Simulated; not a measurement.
Theory: DFT PBE, scalar-relativistic, plane waves, PAW. All cells share a 420 eV cutoff and Γ-centred k meshes spaced at most about 0.3 Å⁻¹ (2π included). No spin polarisation in the final relaxations.

All energies are static (0 K, no zero-point motion).

Compare these two cells of Al₃GaN₄, each relaxed at this level.

A.

```cif
data_structure
_symmetry_space_group_name_H-M 'P-4m2'
_symmetry_Int_Tables_number 115
_cell_length_a 3.1420
_cell_length_b 3.1420
_cell_length_c 8.8600
_cell_angle_alpha 90.000
_cell_angle_beta 90.000
_cell_angle_gamma 90.000
_cell_volume 87.47
loop_
_atom_site_label
_atom_site_type_symbol
_atom_site_symmetry_multiplicity
_atom_site_Wyckoff_symbol
_atom_site_fract_x
_atom_site_fract_y
_atom_site_fract_z
_atom_site_occupancy
Al1 Al 2 e 0.00000 0.00000 0.75417 1
Al2 Al 1 b 0.50000 0.50000 0.00000 1
Ga1 Ga 1 c 0.50000 0.50000 0.50000 1
N1 N 2 g 0.50000 0.00000 0.87697 1
N2 N 2 g 0.50000 0.00000 0.36721 1
```

B.

```cif
data_structure
_symmetry_space_group_name_H-M 'P3m1'
_symmetry_Int_Tables_number 156
_cell_length_a 3.1513
_cell_length_b 3.1513
_cell_length_c 10.1617
_cell_angle_alpha 90.000
_cell_angle_beta 90.000
_cell_angle_gamma 120.000
_cell_volume 87.39
loop_
_atom_site_label
_atom_site_type_symbol
_atom_site_symmetry_multiplicity
_atom_site_Wyckoff_symbol
_atom_site_fract_x
_atom_site_fract_y
_atom_site_fract_z
_atom_site_occupancy
Al1 Al 1 c 0.66667 0.33333 0.00221 1
Al2 Al 1 c 0.66667 0.33333 0.49473 1
Al3 Al 1 a 0.00000 0.00000 0.24866 1
Ga1 Ga 1 a 0.00000 0.00000 0.74939 1
N1 N 1 c 0.66667 0.33333 0.19042 1
N2 N 1 c 0.66667 0.33333 0.68286 1
N3 N 1 a 0.00000 0.00000 0.43675 1
N4 N 1 a 0.00000 0.00000 0.94499 1
```

**Question.** Which form is favoured at zero pressure, and by what margin per atom?

**Answer.** B is lower, by 14 meV/atom. A has Al and Ga ordered on zinc blende sites, space group P-4m2 (No. 115), 10.9 Å³/atom and a gap of 3.21 eV on its mesh; B has Al and Ga ordered on wurtzite sites, space group P3m1 (No. 156), 10.9 Å³/atom and a gap of 3.17 eV. In A, Al on a site of symmetry 2mm has 4 N at 1.90–1.91 Å; Ga is surrounded by 4 N at 1.96 Å; N on its first site is surrounded by 4 Al at 1.91 Å; 2 more sites not described. In B, around Al on its first site lie 4 N at 1.91 Å; around Ga lie 4 N at 1.94–1.99 Å; N on its first site has 4 Al at 1.91 Å; 5 more sites not described. Both come from invented guesses.

Kohn–Sham gaps at this level usually fall short of measured ones. Cells relaxed within their symmetry can be saddle points.

Of two of the runs behind this (PBE cell relaxation; inputs of 8 atoms), the shorter needed 62 s of wall time and the longer 89 s, on one thread of Intel Xeon at 2.5 GHz (Skylake/Cascade Lake). Launch command: `dft run input.yaml --threads 1 --pin off --max-ram 2560MiB --backend cpu --events-out ev --progress --plain --runs-dir out`. The hosts were shared, so the times are rough. The program was a development build.
